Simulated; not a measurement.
Theory: DFT PBE, scalar-relativistic, plane waves, PAW. All cells share a 420 eV cutoff and Γ-centred k meshes spaced at most about 0.3 Å⁻¹ (about 0.25 or finer for metals, 2π included). No spin polarisation.

All energies are static (0 K, no zero-point motion).

Two forms of Sc2Ga3N3 were relaxed alike.

A.

Space group R-3m:H (No. 166). a = 3.317 Å, b = 3.317 Å, c = 36.391 Å, α = 90.00°, β = 90.00°, γ = 120.00°
```json
{"atom": "Sc", "site": "6c", "symmetry": "3m", "x": "0.3333", "y": "0.6667", "z": "0.2973"}
{"atom": "Ga", "site": "6c", "symmetry": "3m", "x": "0.0000", "y": "0.0000", "z": "0.2186"}
{"atom": "Ga", "site": "3b", "symmetry": "-3m", "x": "0.3333", "y": "0.6667", "z": "0.1667"}
{"atom": "N", "site": "6c", "symmetry": "3m", "x": "0.0000", "y": "0.0000", "z": "0.2679"}
{"atom": "N", "site": "3a", "symmetry": "-3m", "x": "0.0000", "y": "0.0000", "z": "0.0000"}
```

B.

Space group I4/mmm (No. 139). a = 3.106 Å, b = 3.106 Å, c = 23.032 Å, α = 90.00°, β = 90.00°, γ = 90.00°
```tsv
atom	site	symmetry	x	y	z
Sc	4e	4mm	0.5000	0.5000	0.0943
Ga	2a	4/mmm	0.0000	0.0000	0.0000
Ga	4e	4mm	0.0000	0.0000	0.2034
N	4e	4mm	0.0000	0.0000	0.0940
N	2b	4/mmm	0.5000	0.5000	0.0000
```

Question: Which form is favoured at zero pressure, and by what margin per atom?

Answer: A is lower, by 20 meV/atom. A has space group R-3m (No. 166), 14.5 Å³/atom and no gap on its mesh; B has space group I4/mmm (No. 139), 13.9 Å³/atom and no gap. Counting N atoms around Ga and Sc (those within 1.25 times the shortest such distance or 1.15 times the sum of covalent radii, 1.27 where that leaves under three; the shortest distance is added where it exceeds 1.18 times the sum of covalent radii; a slash parts the counts of unlike sites), A has Sc 6, Ga 1/6 from 4.2 Å and B has Sc 5, Ga 1 from 2.5 Å/6. The lower one is the more open, so pressure narrows the difference. Both come from invented guesses. The lowest form computed isn't among them: it has space group P-3m1 (No. 164), 14.4 Å³/atom and lies 10 meV/atom below the best shown.

For metals, differences of a few meV/atom aren't resolved. Cells relaxed within their symmetry can be saddle points. Some candidate types were left out of the draw beforehand, so a known form may be missing.
